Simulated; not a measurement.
**ZnO: from a first guess to the relaxed zincblende type**

First guess:

```
CELL_PARAMETERS angstrom
0.00000 2.23228 2.23228
2.23228 0.00000 2.23228
2.23228 2.23228 0.00000
ATOMIC_POSITIONS crystal
Zn 0.00000 0.00000 0.00000
O 0.25000 0.25000 0.25000
```

Method: DFT, PBE, PAW with the program's default frozen-core files, scalar-relativistic.

Cell and atoms relax within the symmetry of the start on a 13×13×13 k mesh with 0.03 eV Fermi–Dirac smearing.

The start is built from a prototype, known or not as a phase of this compound; the cutoff is 420 eV.

(1) What is the pressure of the first guess?

(2) What does it relax to?

(3) How much energy does the relaxation release?

## Answers

(1) 16.39 GPa.

(2) a = 4.618 Å, b = 4.618 Å, c = 4.618 Å, α = 90.00°, β = 90.00°, γ = 90.00° (conventional cell), 12.31 Å³ per atom:
```
CELL_PARAMETERS angstrom
0.00000 2.30901 2.30901
2.30901 0.00000 2.30901
2.30901 2.30901 0.00000
ATOMIC_POSITIONS crystal
Zn 0.00000 0.00000 0.00000
O 0.25000 0.25000 0.25000
```

(3) 55 meV/atom.

Time and hardware: the run behind this (2 atoms in its input) took 22 s of wall time on one thread (processor not recorded). The program was a development build.
